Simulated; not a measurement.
**O started in the widest void in corundum Al2O3, 121 atoms, charge 0**

All numbers come from an electronic-structure code (PAW, plane waves, no spin–orbit coupling) at the single k point (¼, ¼, ¼) without its symmetry partners. The atoms were relaxed with PBEsol in a fixed cell; other functionals are single points on those atoms unless said otherwise. The valence top and gap of the host come from its small cell on a dense mesh, with the band extrema sought between the mesh points, lined up by the mean potential, PBEsol gap 6.03 eV, r²SCAN gap 7.03 eV.

Relaxed structure:

```cif
data_structure
_symmetry_space_group_name_H-M 'P 1'
_symmetry_Int_Tables_number 1
_cell_length_a 9.5479
_cell_length_b 9.5479
_cell_length_c 13.0136
_cell_angle_alpha 90.000
_cell_angle_beta 90.000
_cell_angle_gamma 120.000
_cell_volume 1027.40
loop_
_atom_site_label
_atom_site_type_symbol
_atom_site_fract_x
_atom_site_fract_y
_atom_site_fract_z
_atom_site_occupancy
Al1 Al 0.33407 0.16714 0.18561 1
Al2 Al 0.33354 0.66611 0.18554 1
Al3 Al 0.83364 0.16664 0.18420 1
Al4 Al 0.83317 0.66667 0.18550 1
Al5 Al 0.16709 0.33351 0.01859 1
Al6 Al 0.16681 0.83316 0.01907 1
Al7 Al 0.66639 0.33314 0.01859 1
Al8 Al 0.66682 0.83281 0.01857 1
Al9 Al 0.16485 0.33269 0.31262 1
Al10 Al 0.16695 0.83339 0.31439 1
Al11 Al 0.66768 0.33178 0.31245 1
Al12 Al 0.66872 0.83565 0.31229 1
Al13 Al 0.16136 0.33177 0.51811 1
Al14 Al 0.16653 0.83302 0.51863 1
Al15 Al 0.66796 0.32862 0.51773 1
Al16 Al 0.67107 0.83862 0.51740 1
Al17 Al 0.00074 0.00059 0.35154 1
Al18 Al 0.99970 0.49982 0.35155 1
Al19 Al 0.50030 0.99944 0.35156 1
Al20 Al 0.50094 0.50063 0.35676 1
Al21 Al 0.00060 0.00006 0.14718 1
Al22 Al 0.00006 0.50019 0.14722 1
Al23 Al 0.49989 0.99949 0.14721 1
Al24 Al 0.50014 0.49993 0.14964 1
Al25 Al 0.99943 0.99902 0.64848 1
Al26 Al 0.00050 0.49983 0.64846 1
Al27 Al 0.49984 0.00017 0.64845 1
Al28 Al 0.49928 0.49898 0.64320 1
Al29 Al 0.99959 0.99959 0.85282 1
Al30 Al 0.00012 0.49945 0.85276 1
Al31 Al 0.50030 0.00010 0.85280 1
Al32 Al 0.50001 0.49969 0.85038 1
Al33 Al 0.33145 0.16399 0.68775 1
Al34 Al 0.33255 0.66783 0.68760 1
Al35 Al 0.83325 0.16624 0.68560 1
Al36 Al 0.83532 0.66689 0.68742 1
Al37 Al 0.32906 0.16096 0.48263 1
Al38 Al 0.33220 0.67103 0.48235 1
Al39 Al 0.83362 0.16662 0.48135 1
Al40 Al 0.83882 0.66787 0.48192 1
Al41 Al 0.33337 0.16681 0.98147 1
Al42 Al 0.33380 0.66649 0.98142 1
Al43 Al 0.83335 0.16647 0.98091 1
Al44 Al 0.83305 0.66609 0.98142 1
Al45 Al 0.16701 0.33297 0.81451 1
Al46 Al 0.16656 0.83301 0.81580 1
Al47 Al 0.66661 0.33348 0.81447 1
Al48 Al 0.66612 0.83246 0.81441 1
O1 O 0.15393 0.00067 0.25003 1
O2 O 0.15113 0.49948 0.24859 1
O3 O 0.65341 0.00020 0.24895 1
O4 O 0.65295 0.49968 0.25090 1
O5 O 0.33333 0.01364 0.08327 1
O6 O 0.33368 0.51355 0.08374 1
O7 O 0.83369 0.01375 0.08275 1
O8 O 0.83299 0.51350 0.08331 1
O9 O 0.00018 0.15304 0.24899 1
O10 O 0.99971 0.65300 0.24994 1
O11 O 0.50074 0.15132 0.24852 1
O12 O 0.50059 0.65302 0.25074 1
O13 O 0.34741 0.34737 0.25102 1
O14 O 0.34720 0.84636 0.24996 1
O15 O 0.84732 0.34679 0.24899 1
O16 O 0.84917 0.84939 0.24819 1
O17 O 0.18096 0.16706 0.08329 1
O18 O 0.18075 0.66664 0.08324 1
O19 O 0.68044 0.16634 0.08277 1
O20 O 0.68029 0.66629 0.08367 1
O21 O 0.17800 0.00938 0.58404 1
O22 O 0.18182 0.51468 0.58372 1
O23 O 0.68051 0.01547 0.58335 1
O24 O 0.69498 0.50944 0.58906 1
O25 O 0.16718 0.18193 0.41654 1
O26 O 0.16498 0.68059 0.41660 1
O27 O 0.66851 0.17816 0.41601 1
O28 O 0.68627 0.69625 0.41003 1
O29 O 0.01037 0.33192 0.41621 1
O30 O 0.01611 0.83517 0.41649 1
O31 O 0.51055 0.31473 0.41108 1
O32 O 0.51511 0.83308 0.41632 1
O33 O 0.01372 0.18028 0.91686 1
O34 O 0.01383 0.68000 0.91722 1
O35 O 0.51363 0.18049 0.91676 1
O36 O 0.51371 0.67986 0.91625 1
O37 O 0.00048 0.34662 0.75007 1
O38 O 0.00000 0.84658 0.75101 1
O39 O 0.49961 0.34660 0.74925 1
O40 O 0.49945 0.84830 0.75152 1
O41 O 0.48649 0.31980 0.08376 1
O42 O 0.48655 0.81913 0.08323 1
O43 O 0.98633 0.31962 0.08280 1
O44 O 0.98643 0.81934 0.08317 1
O45 O 0.48509 0.16657 0.58372 1
O46 O 0.48962 0.68483 0.58896 1
O47 O 0.98405 0.16445 0.58351 1
O48 O 0.98976 0.66770 0.58381 1
O49 O 0.31400 0.30349 0.59000 1
O50 O 0.33168 0.82146 0.58399 1
O51 O 0.83518 0.31904 0.58339 1
O52 O 0.83297 0.81771 0.58347 1
O53 O 0.30514 0.49021 0.41095 1
O54 O 0.31967 0.98416 0.41666 1
O55 O 0.81834 0.48495 0.41630 1
O56 O 0.82221 0.99032 0.41596 1
O57 O 0.31989 0.33332 0.91632 1
O58 O 0.31974 0.83327 0.91723 1
O59 O 0.81943 0.33297 0.91679 1
O60 O 0.81921 0.83257 0.91672 1
O61 O 0.34680 0.99944 0.75105 1
O62 O 0.34722 0.49995 0.74915 1
O63 O 0.84623 0.99897 0.75000 1
O64 O 0.84902 0.50010 0.75143 1
O65 O 0.15100 0.15025 0.75182 1
O66 O 0.15289 0.65285 0.75101 1
O67 O 0.65301 0.15328 0.75006 1
O68 O 0.65277 0.65227 0.74899 1
O69 O 0.16720 0.48614 0.91672 1
O70 O 0.16650 0.98589 0.91724 1
O71 O 0.66651 0.48608 0.91625 1
O72 O 0.66684 0.98596 0.91677 1
O73 O 0.50006 0.49980 0.49990 1
```

Chemical potentials μ are those of reference phases of the elements at zero temperature by the same functional (the usual solids, diamond for C, grey Sn, and the molecules H2, N2, O2, F2, Cl2, Br2 and S8).

```csv
functional,E(defect) − E(host) − Σ nμ + q·E_VBM (eV),monopole (eV),alignment (eV),formation energy at E_F = VBM (eV),moment (μB),"wall time, shared host"
PBEsol,6.11,0.00,0.00,6.11,0 (no spin),8.5 s on NVIDIA GB300 (relaxation)
```

Problem. Estimate the formation energy and moment that r²SCAN gives on these atoms.

Solution. 6.87 eV at E_F = VBM, moment 0 (no spin).

r²SCAN one-electron levels near the gap (the ten most localised at most), from the host's valence top:

```tsv
level (eV)	spin	filling	atoms sharing it	element of the atom with most weight
-0.30	both	2.00	58.6	spread
-0.27	both	2.00	65.5	spread
-0.19	both	2.00	61.8	spread
-0.18	both	2.00	62.8	spread
-0.12	both	2.00	67.3	spread
-0.12	both	2.00	69.4	spread
-0.11	both	2.00	67.1	spread
0.81	both	2.00	8.3	O
1.52	both	0.86	3.5	O
1.52	both	1.14	3.6	O
```

The runs had no spin polarisation though PBEsol leaves holes or close levels at the Fermi level; a state of higher spin may be lower.

All elements are taken at their own reference at once; growth conditions shift these energies, within the limits that competing phases set.

One k point and a cell of this size can leave errors of several tenths of an eV in such numbers.
